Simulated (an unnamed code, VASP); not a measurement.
**One calculation of Ni, two programs**

```
CELL_PARAMETERS angstrom
-1.41140 1.41140 1.41140
1.41140 -1.41140 1.41140
1.41140 1.41140 -1.41140
ATOMIC_POSITIONS crystal
Ni 0.00000 0.00000 0.00000
```

Alike in both runs: functional RPBE; k mesh 16 × 16 × 16; occupations fermi-dirac, width 0.1 eV; no spin polarisation.

The unnamed code relaxed the structure, and its values are those at the end. VASP's run is a single point on that final structure, the one shown.

```csv
,VASP,unnamed code
version,VASP 6.6.1,unnamed code
potentials or method,"VASP PAW PBE potentials, release 64 (Ni)","plane waves (420 eV) with PAW, scalar-relativistic"
plane-wave cutoff (eV),520,420
valence electrons in the cell,10,18
```

```tsv
	VASP	unnamed code	unnamed code less VASP
pressure (GPa)	0.2	0.0	-0.22
```

The two sets of potentials don't hold the same shells in valence.

Caveats: the PAW data sets were made with another functional, which shifts forces and pressure a little (VASP); the run has no spin polarisation. Spin polarisation is off, so any magnetic state and its effect on volume and gap are missing.
